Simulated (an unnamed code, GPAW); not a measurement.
# SnO with PBE in single-zeta orbitals from a Python script

These are simulated results from GPAW 26.7.0, not measurements. The cell was built from a prototype and was relaxed with r2SCAN in plane waves (unnamed code). It may be hypothetical. It is a single sheet, repeated along a and b, with vacuum along c. All runs are without spin polarisation.

The sheet's in-plane cell has a = 3.787 Å, b = 3.759 Å (γ = 90.0°), and its outermost atoms lie 2.34 Å apart along the normal. Sn has 4 O at 2.22 Å; O has 4 Sn at 2.22 Å.

The basis is minimal: single zeta, one radial function for each shell that the log's basis lists. It describes the filled bands fairly and the empty ones poorly.

run.py reads:

```python
import json
from ase import Atoms
from gpaw import GPAW, PW, FermiDirac

atoms = Atoms(['Sn', 'O', 'Sn', 'O'],
              cell=[[3.78694729, 0.0, 0.0], [0.0, 3.7589999, 0.0], [0.0, 0.0, 27.7045216]],
              scaled_positions=[[0.299992702, 0.0, 0.38517674], [0.300007298, 0.5, 0.34265277], [0.799992702, 0.5, 0.30063189], [-0.199992702, 0.0, 0.34315586]],
              pbc=True)
calc = GPAW(mode='lcao', basis='sz(dzp)', h=0.2, xc='PBE', kpts={'size': (4, 4, 1), 'gamma': True},
            occupations=FermiDirac(0.02), maxiter=100, legacy_gpaw=True, txt='gpaw.txt')
atoms.calc = calc
res = {'energy': atoms.get_potential_energy(force_consistent=True)}
res['electrons'] = calc.get_number_of_electrons()
res['k'] = calc.get_ibz_k_points().tolist()
res['levels'] = [calc.get_eigenvalues(kpt=i).tolist() for i in range(len(res['k']))]
points = [[0.0, 0.0, 0.0], [0.5, 0.0, 0.0], [0.5, 0.5, 0.0], [0.0, 0.5, 0.0], [0.166667, 0.21875, 0.0], [0.380208, 0.385417, 0.0]]
bands = calc.fixed_density(kpts=points, symmetry='off', txt='bands.txt')
res['points'] = [bands.get_eigenvalues(kpt=i).tolist() for i in range(len(points))]
json.dump(res, open('results.json', 'w'))
print('free energy (eV):', round(res['energy'], 5))
```

Command: `python run.py`.

The log gpaw.txt, trimmed of paths, versions and times, then the last line on the terminal. An iter line gives the energy in eV and the logarithms of the changes of orbitals (plane waves alone) and density (c: converged):

```
___ ___ ___ _ _ _
 |   |   |_  | | | |

 | | | | | . | | | |

 |__ |  _|___|_____|  26.7.0
 |___|_|

Input parameters:
  basis: sz(dzp)
  h: 0.2
  kpts: {gamma: True,
         size: (4, 4, 1)}
  maxiter: 100
  mode: lcao
  occupations: {fixmagmom: False,
                name: fermi-dirac,
                width: 0.02}
  xc: PBE

System changes: positions, numbers, cell, pbc, initial_charges, initial_magmoms

Initialize ...

species:
  Sn:
    name:    Tin
    Z:       50.0
    valence: 14
    core:    36
    charge:  0.0  # [|e|]
    compensation charges:
      type: gauss
      rc: 0.38  # [Å]
      lmax: 2
    cutoffs:
      filter: 2.23  # [Å]
      core: 2.35  # [Å]
    projectors
    | kind |    occ | energy [eV] | rcut [Å] |

    |------|--------|-------------|----------|

    |   5s |  2.000 |     -10.538 |    1.201 |

    |   5p |  2.000 |      -3.696 |    1.270 |

    |   4d | 10.000 |     -25.845 |    1.185 |

    |    s |        |      16.674 |    1.201 |

    |    p |        |      23.515 |    1.270 |

    |    d |        |       1.367 |    1.185 |

    LCAO basis set for Sn:
      Name: sz(dzp)
      Number of radial functions: 3
      Number of spherical harmonics: 9
        l=0, rc=7.1250 Bohr: 5s-sz confined orbital
        l=1, rc=9.5469 Bohr: 5p-sz confined orbital
        l=2, rc=4.0625 Bohr: 4d-sz confined orbital
      Number of RI-basis functions 0

  O:
    name:    Oxygen
    Z:       8.0
    valence: 6
    core:    2
    charge:  0.0  # [|e|]
    compensation charges:
      type: gauss
      rc: 0.21  # [Å]
      lmax: 2
    cutoffs:
      filter: 1.17  # [Å]
      core: 0.83  # [Å]
    projectors
    | kind |    occ | energy [eV] | rcut [Å] |

    |------|--------|-------------|----------|

    |   2s |  2.000 |     -23.961 |    0.688 |

    |   2p |  4.000 |      -9.029 |    0.598 |

    |    s |        |       3.251 |    0.688 |

    |    p |        |      18.182 |    0.598 |

    |    d |        |       0.000 |    0.619 |

    LCAO basis set for O:
      Name: sz(dzp)
      Number of radial functions: 2
      Number of spherical harmonics: 4
        l=0, rc=4.3438 Bohr: 2s-sz confined orbital
        l=1, rc=5.3906 Bohr: 2p-sz confined orbital
      Number of RI-basis functions 0

Reference energy: -340103.091216  # eV

Spin-paired calculation

Convergence criteria:
 Maximum [total energy] change in last 3 cyles: 0.0005 eV / valence electron
 Maximum integral of absolute [dens]ity change: 0.0001 electrons / valence electron
 Maximum integral of absolute [eigenst]ate change: 4e-08 eV^2 / valence electron
 Maximum number of scf [iter]ations: 100
 (Square brackets indicate name in SCF output, whereas a 'c' in
 the SCF output indicates the quantity has converged.)

Symmetries present (total): 2

  ( 1  0  0)  ( 1  0  0)
  ( 0  1  0)  ( 0 -1  0)
  ( 0  0  1)  ( 0  0  1)

16 k-points: 4 x 4 x 1 Monkhorst-Pack grid + [1/8,1/8,0.000000]
9 k-points in the irreducible part of the Brillouin zone
       k-points in crystal coordinates                weights
   0:     0.00000000    0.00000000    0.00000000          1/16
   1:     0.00000000    0.25000000    0.00000000          2/16
   2:     0.00000000    0.50000000    0.00000000          1/16
   3:     0.25000000    0.00000000    0.00000000          2/16
   4:     0.25000000    0.25000000    0.00000000          4/16
   5:     0.25000000    0.50000000    0.00000000          2/16
   6:     0.50000000    0.00000000    0.00000000          1/16
   7:     0.50000000    0.25000000    0.00000000          2/16
   8:     0.50000000    0.50000000    0.00000000          1/16

Wave functions: LCAO
  Diagonalizer: Serial LAPACK
  Atomic Correction: dense with blas
  Data-type: complex

Occupation numbers: Fermi-Dirac:
  width: 0.0200  # eV

Eigensolver
   LCAO using direct dense diagonalizer

Densities:
  Coarse grid: 20*20*140 grid
  Fine grid: 40*40*280 grid
  Total Charge: 0.000000

Density mixing:
  Method: separate
  Backend: msr1
  Linear mixing parameter: 0.05
  old densities: 10
  Width of damping distribution: 1.1
  Damping of long wavelength oscillations: 20

Hamiltonian:
  XC and Coulomb potentials evaluated on a 40*40*280 grid
  Using the PBE Exchange-Correlation functional
  Interpolation: tri-quintic (5. degree polynomial)
  Poisson solver: FastPoissonSolver using
    Stencil: 6*3+1=19 point O(h^6) finite-difference Laplacian
    FFT axes: [np.int64(0), np.int64(1), np.int64(2)]
    FST axes: []

XC parameters: PBE with 2 nearest neighbor stencil

Total number of cores used: 1

Number of atoms: 4
Number of atomic orbitals: 26
Number of bands in calculation: 26
Number of valence electrons: 40
Bands to converge: occupied

... initialized

Initializing position-dependent things.

Density initialized from atomic densities
   .--------.
  /|        |

 * |        |

 | |        |

 | |        |

 | |        |

 | |        |

 | |        |

 | |        |

 | |        |

 | |        |

 | |        |

 | |        |

 | |        |

 | |        |

 | |        |

 | |        |

 | |        |

 | |        |

 | |        |

 | |        |

 | |        |

 | |        |

 | |Sn      |

 | |    O   |

 | |     Sn |

 | |        |

 | |        |

 | |        |

 | |        |

 | |        |

 | |        |

 | |        |

 | |        |

 | .--------.
 |/        /
 *--------*
Positions:
   0 Sn     1.136057    0.000000   10.671137    ( 0.0000,  0.0000,  0.0000)
   1 O      1.136112    1.879500    9.493031    ( 0.0000,  0.0000,  0.0000)
   2 Sn     3.029530    1.879500    8.328863    ( 0.0000,  0.0000,  0.0000)
   3 O     -0.757362    0.000000    9.506969    ( 0.0000,  0.0000,  0.0000)

Unit cell:
           periodic     x           y           z      points  spacing
  1. axis:    yes    3.786947    0.000000    0.000000    20     0.1893
  2. axis:    yes    0.000000    3.759000    0.000000    20     0.1879
  3. axis:    yes    0.000000    0.000000   27.704522   140     0.1979

  Lengths:   3.786947   3.759000  27.704522
  Angles:   90.000000  90.000000  90.000000

Effective grid spacing dv^(1/3) = 0.1917

iter:   1   -21.742431        c
iter:   2   -20.912960        c -1.04
iter:   3   -18.634526        c -1.09
iter:   4   -18.528820        c -1.70
iter:   5   -18.484676        c -1.87
iter:   6   -18.482526        c -2.66
iter:   7   -18.481008c       c -2.74
iter:   8   -18.481009c       c -4.15c

Converged after 8 iterations.

Energy contributions relative to reference atoms: (reference = -340103.091216)

Kinetic:       +152.502005
Potential:     -137.995527
External:        +0.000000
XC:             -33.675711
Entropy (-ST):   -0.000000
Local:           +0.688224
SIC:             +0.000000
--------------------------
Free energy:    -18.481009
Extrapolated:   -18.481009

Showing only first 2 kpts
 Kpt  Band  Eigenvalues  Occupancy
  0    18     -5.12977    2.00000
  0    19     -3.09744    2.00000
  0    20      0.04945    0.00000
  0    21      0.12637    0.00000

  1    18     -4.91546    2.00000
  1    19     -3.10137    2.00000
  1    20      0.93944    0.00000
  1    21      1.47256    0.00000

Fermi level: -2.03969

Gap: 3.147 eV
Transition (v -> c):
  (s=0, k=0, n=19, [0.00, 0.00, 0.00]) -> (s=0, k=0, n=20, [0.00, 0.00, 0.00])
No difference between direct/indirect transitions

free energy (eV): -18.48101
```

The gap in the log is over the mesh alone; results.json adds the listed points. PBE in single-zeta orbitals gives a gap of 3.15 eV. On the same cell, plane-wave PBE (unnamed code, 8×8×1 k points and the special points) gives a gap of 3.08 eV and r2SCAN a gap of 3.44 eV; on shared hosts these took about 31 and 71 core-seconds on the 4-atom cell. Spin-orbit coupling, left out in all these runs, can cut or reorder the gap by tenths of an eV, up to about 1 eV with Pb or Bi.

No spin-orbit coupling is included; it can move band edges with weight on the heavy atoms by tenths of an eV.
